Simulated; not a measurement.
The calculation used DFT PBE, scalar-relativistic, plane waves, PAW. All cells share a 420 eV cutoff and Γ-centred k meshes spaced at most about 0.3 Å⁻¹ (about 0.25 or finer for metals, 2π included). No spin polarisation in the final relaxations.

These are static total energies at zero pressure. All come from trial cells, and lower structures may exist.

Question: Order these relaxed structures of Mo2C by energy, lowest first, with the energy over the lowest of them.
1.

```
CELL_PARAMETERS angstrom
5.47015 -1.51121 0.00000
5.47015 1.51121 0.00000
-0.77084 0.00000 4.52340
ATOMIC_POSITIONS crystal
Mo 0.12176 0.12176 0.33359
Mo 0.37665 0.37665 0.23535
Mo 0.54588 0.54588 0.80030
Mo 0.79889 0.79889 0.69830
C 0.20011 0.20011 0.91082
C 0.95667 0.95667 0.02164
```

2.

```
CELL_PARAMETERS angstrom
-1.37440 1.37440 4.80663
1.37440 -1.37440 4.80663
1.37440 1.37440 -4.80663
ATOMIC_POSITIONS crystal
Mo 0.63150 0.63150 0.00000
Mo 0.36850 0.36850 0.00000
C 0.00000 0.00000 0.00000
```

3.

```
CELL_PARAMETERS angstrom
0.00000 2.66897 2.66897
2.66897 0.00000 2.66897
2.66897 2.66897 0.00000
ATOMIC_POSITIONS crystal
Mo 0.25000 0.25000 0.25000
Mo 0.75000 0.75000 0.75000
C 0.00000 0.00000 0.00000
```

4.

```
CELL_PARAMETERS angstrom
2.76136 0.00000 0.00000
0.00000 2.76136 0.00000
0.00000 0.00000 5.03070
ATOMIC_POSITIONS crystal
Mo 0.50000 0.50000 0.24947
Mo 0.50000 0.50000 0.75053
C 0.00000 0.00000 0.00000
```

Answer: 1 (0 meV/atom), 2 (409 meV/atom), 3 (652 meV/atom), 4 (734 meV/atom). Forms: 1 Cm; 2 I4/mmm; 3 anti-fluorite type, Fm-3m; 4 P4/mmm. Counting C atoms around Mo (those within 1.25 times the shortest such distance or 1.15 times the sum of covalent radii; a plus sign parts nearer from farther groups; a slash parts the counts of unlike sites): cell 1 has Mo 2+1/3/4; cell 2 has Mo 4; cell 3 has Mo 4; cell 4 has Mo 4.

Cells relaxed within their symmetry can be saddle points. The Cm cell of Mo2C came from shaking the Fm-3m one. The I4/mmm cell of Mo2C came from shaking the P4/mmm one. The part of the Crystallography Open Database at hand lists Mo2C in space group No. 60, which no cell shown has. Some types were kept out of the candidates beforehand, so the set may lack a known form.

Timing: 4 of the runs behind this (PBE cell relaxation; inputs of 3 to 6 atoms) took 6.2 s to 4.4 min of wall time each, on one thread of Intel Xeon 6975P-C (Granite Rapids). Launch command: `dft run input.yaml --threads 1 --pin off --max-ram 2560MiB --backend cpu --events-out ev --progress --plain --runs-dir out`. The hosts were shared, so the times are rough. The program was a development build.
